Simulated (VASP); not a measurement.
Wanted: the native input for a VASP 6.6.1 run.

```yaml
Task: work function
Functional: PBE
Potentials_or_basis: VASP PAW PBE potentials, release 64 (Ba_sv, O, Zr_sv)
Cutoff: 520 eV
k_mesh: 6 × 6 × 1
Occupations: gaussian, width 0.03 eV
Spin: no spin polarisation
Dipole_correction: yes
Further_INCAR_settings: ALGO = Normal; EDIFF = 1e-07
```

The structure of BaZrO3 lies in POSCAR:

```
BaZrO3
1.0
    4.2349500000      0.0000000000      0.0000000000
    0.0000000000      4.2349500000      0.0000000000
    0.0000000000      0.0000000000     24.5873750000
Ba O Zr
3 9 3
Direct
    0.0000000000      0.0000000000      0.2846989600
    0.0000000000      0.0000000000      0.4569397900
    0.0000000000      0.0000000000      0.6291806300
    0.5000000000      0.5000000000      0.2846989600
    0.0000000000      0.5000000000      0.3708193700
    0.5000000000      0.0000000000      0.3708193700
    0.5000000000      0.5000000000      0.4569397900
    0.0000000000      0.5000000000      0.5430602100
    0.5000000000      0.0000000000      0.5430602100
    0.5000000000      0.5000000000      0.6291806300
    0.0000000000      0.5000000000      0.7153010400
    0.5000000000      0.0000000000      0.7153010400
    0.5000000000      0.5000000000      0.3708193700
    0.5000000000      0.5000000000      0.5430602100
    0.5000000000      0.5000000000      0.7153010400
```

The cell was built by a generator and needn't be a form met in nature.

These files were run (other wordings do the same):

INCAR

```
SYSTEM = BaZrO3
  PREC = Accurate
  ENCUT = 520
  EDIFF = 1E-7
  ISMEAR = 0
  SIGMA = 0.03
  LREAL = .False.
  LASPH = .True.
  NELM = 60
  ALGO = Normal
  ISIF = 2
  LWAVE = .False.
  LCHARG = .True.
  LDIPOL = .True.
  IDIPOL = 3
  DIPOL = 0.5 0.5 0.509
  GGA = PE
  LVHAR = .True.
  LVACPOTAV = .True.
  KPAR = 4
```

KPOINTS

```
regular mesh
0
Gamma
  6 6 1
  0 0 0
```

Potentials or basis: VASP PAW PBE potentials, release 64 (Ba_sv, O, Zr_sv).

Run with:

```bash
$ cat potpaw_PBE.64/Ba_sv/POTCAR potpaw_PBE.64/O/POTCAR potpaw_PBE.64/Zr_sv/POTCAR > POTCAR
$ mpirun -np 4 vasp_std > vasp.out
```

Results of the run:

```yaml
Largest_force: 1.651 eV/Å
Band_gap_on_the_k_mesh: 1.47 eV, indirect (least direct gap 2.10 eV)
Ionisation_potential_of_the_upper_face: 4.38 eV
```

Caveat: spin-orbit coupling is left out, which moves the levels of the heavy elements.

It took 5.1 min on 4 MPI ranks on Intel(R) Xeon(R) Platinum 8488C (Sapphire Rapids), with other jobs on the host, peak memory 0.61 GiB a rank.
